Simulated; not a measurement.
**Is this MgH2 structure stable?**

It was reached by relaxing an invented guess, and it needn't be the stable form of this composition.

Computed with an electronic-structure code, DFT PBE, scalar-relativistic, plane waves, PAW. Settings of the last relaxation (3-atom cell): 420 eV, 8×8×1 k points, Gaussian smearing of 0.02 eV, no spin polarisation.

This is a two-dimensional sheet: the third axis spans vacuum and isn't periodic.

```
CELL_PARAMETERS angstrom
3.22548 0.00000 0.00000
0.00000 3.22548 0.00000
0.00000 0.00000 27.78508
ATOMIC_POSITIONS crystal
Mg 0.00000 0.00000 0.28792
H 0.00000 0.50000 0.32053
H 0.50000 0.00000 0.25532
```

The zero of energy is the elements' standard structures at the same level (H₂ as a molecule); no fitted shifts are applied.

Task: These tests were run: energy against the elements; phonons on a 2×2×1 q mesh. What do they show?

Result:

```tsv
test	result
energy against the elements	−0.017 eV/atom
phonons on a 2×2×1 q mesh	no imaginary mode on the mesh, but the interpolation dips to 26i cm⁻¹ between its points
```

It fails none of these tests outright. Other phases of the system weren't compared here, so this isn't yet thermodynamic stability. Undecided within the accuracy: energy against the elements and phonons on a 2×2×1 q mesh.

With hydrogen, zero-point motion can shift formation energies by some tens of meV/atom. The run for the phonons used an 8×8×1 k mesh.

Wall times, where recorded: PBE single point (3 atoms), 2 s; PBE cell relaxation (2 runs, 3 atoms), 15 to 24 s each; PBE phonon run, 3.3 min. They ran on one thread of Arm Neoverse V2. Launch command: `dft run input.yaml --threads 1 --pin off --max-ram 2048MiB --backend cpu --events-out ev --progress --plain --runs-dir out`. This isn't a like-for-like benchmark. The hosts were shared with other jobs. The program was a development build.
